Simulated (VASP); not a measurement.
# TePb (Fm-3m) in VASP: notebook, part 2 of 2

VASP 6.6.1.

## 4. Single point, PBE

This run uses another cell than the first one, of 33.73 Å³/atom.

INCAR reads:

```
SYSTEM = TePb
PREC = Accurate
ENCUT = 500
EDIFF = 1E-6
ISMEAR = 0
SIGMA = 0.02
LREAL = .FALSE.
LASPH = .TRUE.
NELM = 120
ALGO = Normal
ISIF = 2
LWAVE = .FALSE.
LCHARG = .FALSE.
GGA = PE
NBANDS = 17
GGA_COMPAT = .FALSE.
```

KPOINTS reads:

```
Automatic mesh
0
G
  8 8 8
  0 0 0
```

POSCAR reads:

```
TePb
1.0
    0.0000000000      3.2310000000      3.2310000000
    3.2310000000      0.0000000000      3.2310000000
    3.2310000000      3.2310000000      0.0000000000
Te Pb
1 1
Direct
    0.5000000000      0.5000000000      0.5000000000
    0.0000000000      0.0000000000      0.0000000000
```

Potentials or basis: VASP PAW PBE potentials, release 64 (Te, Pb_d).

Launch:

```bash
$ cat potpaw_PBE.64/Te/POTCAR potpaw_PBE.64/Pb_d/POTCAR > POTCAR
$ mpirun -np 1 vasp_std > vasp.out
```

OUTCAR:

```text
SYSTEM = TePb
   PREC = Accurate
   ENCUT = 500
   EDIFF = 1E-6
   ISMEAR = 0
   LREAL = .FALSE.
   LASPH = .TRUE.
   NELM = 120
   ISIF = 2
   GGA = PE

 ion  position               nearest neighbor table
   1  0.500  0.500  0.500-   2 3.23   2 3.23   2 3.23   2 3.23   2 3.23   2 3.23
   2  0.000  0.000  0.000-   1 3.23   1 3.23   1 3.23   1 3.23   1 3.23   1 3.23

  LATTYP: Found a face centered cubic cell.
 ALAT       =     6.4620000000

  Lattice vectors:

 A1 = (   0.0000000000,   3.2310000000,   3.2310000000)
 A2 = (   3.2310000000,   0.0000000000,   3.2310000000)
[... 667 lines left out ...]

  FORCE on cell =-STRESS in cart. coord.  units (eV):
  Direction    XX          YY          ZZ          XY          YZ          ZX
  --------------------------------------------------------------------------------------
  -------------------------------------------------------------------------------------
  Total        0.8743457      0.8743457      0.8743457      0.0000000      0.0000000     -0.0000000
  in kB       20.7660027     20.7660027     20.7660027      0.0000000      0.0000000     -0.0000000
  external PRESSURE =      20.7660027 kB  Pullay stress =       0.0000000 kB

 VOLUME and BASIS-vectors are now :
 -----------------------------------------------------------------------------
  energy-cutoff  :      500.00
  volume of cell :       67.46
      direct lattice vectors                 reciprocal lattice vectors
     0.000000000  3.231000000  3.231000000    -0.154750851  0.154750851  0.154750851
     3.231000000  0.000000000  3.231000000     0.154750851 -0.154750851  0.154750851
     3.231000000  3.231000000  0.000000000     0.154750851  0.154750851 -0.154750851

 POSITION                                       TOTAL-FORCE (eV/Angst)
 -----------------------------------------------------------------------------------
      3.23100      3.23100      3.23100         0.000000      0.000000      0.000000
      0.00000      0.00000      0.00000         0.000000      0.000000      0.000000
 -----------------------------------------------------------------------------------
    total drift:                               -0.000000      0.000000      0.000000

  FREE ENERGIE OF THE ION-ELECTRON SYSTEM (eV)
  ---------------------------------------------------
  free  energy   TOTEN  =        -7.5012823930 eV

  energy  without entropy=       -7.5012823930  energy(sigma->0) =       -7.50128239
```

OSZICAR:

```text
N       E                     dE             d eps       ncg     rms          rms(c)
DAV:   1     0.147728696362E+03    0.14773E+03   -0.89256E+03   986   0.110E+03
DAV:   2     0.264054274110E+01   -0.14509E+03   -0.14103E+03  1014   0.289E+02
DAV:   3    -0.734405683340E+01   -0.99846E+01   -0.99286E+01  1317   0.822E+01
DAV:   4    -0.761369369618E+01   -0.26964E+00   -0.26941E+00  1292   0.150E+01
DAV:   5    -0.762276075239E+01   -0.90671E-02   -0.90666E-02  1394   0.241E+00    0.333E+00
DAV:   6    -0.750282377911E+01    0.11994E+00   -0.26272E-01  1442   0.362E+00    0.205E+00
DAV:   7    -0.749945255598E+01    0.33712E-02   -0.81610E-02  1204   0.138E+00    0.911E-01
DAV:   8    -0.750133853965E+01   -0.18860E-02   -0.93396E-03  1216   0.981E-01    0.148E-01
DAV:   9    -0.750124748320E+01    0.91056E-04   -0.11794E-03  1499   0.373E-01    0.644E-02
DAV:  10    -0.750127653641E+01   -0.29053E-04   -0.14766E-04  1188   0.934E-02    0.202E-02
DAV:  11    -0.750128267107E+01   -0.61347E-05   -0.42677E-05  1309   0.535E-02    0.186E-02
DAV:  12    -0.750128239302E+01    0.27806E-06   -0.27793E-06  1154   0.945E-03
   1 F= -.75012824E+01 E0= -.75012824E+01  d E =-.237400E-14
```

Wall time 30 s (1 thread of Intel Xeon 8481C, shared host); peak memory 0.21 GiB.

What came out:

| Item | Value |
| --- | --- |
| Free energy | -7.5013 eV |
| Pressure | 2.1 GPa |
| Band gap on the k mesh | 0.74 eV |

Levels at points of the mesh, in eV from the valence-band top:
```
           k point  band 8  band 9  band 10  band 11  band 12  band 13
(0.00, 0.00, 0.00)   -1.35   -1.35    -1.35     4.08     4.08     4.08
(0.50, 0.00, 0.00)   -0.89   -0.89     0.00     0.74     1.27     1.27
(0.50, 0.50, 0.00)   -4.50   -2.80    -2.80     3.29     5.48     5.48
```

Caveat: spin-orbit coupling is left out, which moves the levels of the heavy elements. A k mesh can miss the band edges.

## 5. Single point, PBE

This run uses another cell than the first one, of 35.43 Å³/atom.

Changes to INCAR since step 4:

```diff
@@ -5,3 +5,3 @@
 ISMEAR = 0
-SIGMA = 0.02
+SIGMA = 0.01
 LREAL = .FALSE.
@@ -12,4 +12,6 @@
 LWAVE = .FALSE.
-LCHARG = .FALSE.
+LCHARG = .TRUE.
 GGA = PE
+LELF = .TRUE.
+LVHAR = .TRUE.
 NBANDS = 17
```

KPOINTS is that of step 4.

POSCAR reads:

```
TePb
1.0
    0.0000000000      3.2845317373      3.2845317373
    3.2845317373      0.0000000000      3.2845317373
    3.2845317373      3.2845317373      0.0000000000
Te Pb
1 1
Direct
    0.5000000000      0.5000000000      0.5000000000
    0.0000000000      0.0000000000      0.0000000000
```

Launch:

```bash
$ cat potpaw_PBE.64/Te/POTCAR potpaw_PBE.64/Pb_d/POTCAR > POTCAR
$ mpirun -np 1 vasp_std > vasp.out
```

It took 38 s on 1 thread of Intel Xeon 8481C, shared host; peak memory 0.22 GiB.

Results (log left out):

```
Free energy            : -7.5230 eV
Pressure               : 0.0 GPa
Band gap on the k mesh : 0.83 eV
```

Levels at points of the mesh, in eV from the valence-band top:
```tsv
k point	band 8	band 9	band 10	band 11	band 12	band 13
(0.00, 0.00, 0.00)	-1.16	-1.16	-1.16	4.03	4.03	4.03
(0.50, 0.00, 0.00)	-0.73	-0.73	0.00	0.83	1.40	1.40
(0.50, 0.50, 0.00)	-4.11	-2.51	-2.51	3.51	5.30	5.30
```

Caveat: spin-orbit coupling is left out, which moves the levels of the heavy elements. A k mesh can miss the band edges.

## 6. The runs side by side

```csv
task,level,cell,smearing,gap on the mesh (eV),pressure (GPa)
single point,PBE+D3(BJ),"a = 4.600 Å, angles 60.0°, 2 atoms",tetrahedron,0.78,-0.7
relaxation of cell and atoms,PBE,"relaxed from a = 4.647 Å, angles 60.0°, 2 atoms",gaussian 0.01 eV,0.83,0.0
single point,PBE,"a = 4.569 Å, angles 60.0°, 2 atoms",gaussian 0.02 eV,0.74,2.1
single point,PBE,"a = 4.645 Å, angles 60.0°, 2 atoms",gaussian 0.01 eV,0.83,0.0
```

Alike in all rows: potentials or basis VASP PAW PBE potentials, release 64 (Te, Pb_d); no spin polarisation; k mesh 8 × 8 × 8; cutoff (eV) 500.

Caveats: spin-orbit coupling is left out, which moves the levels of the heavy elements.

Total energies depend on the potentials used, so only differences within one code and one set of settings carry meaning.

## 7. Comparison with measurements

Step 2. Measured gap of TePb: 0.19 eV (direct; 4.2 K; a printed reference work, monograph). This calculation gives 0.78 eV (+0.59 eV). Spin-orbit coupling on Pb, Te is left out. The value is that of PBE+D3(BJ) on a finite k mesh, which can miss the band edges, without temperature or zero-point motion.
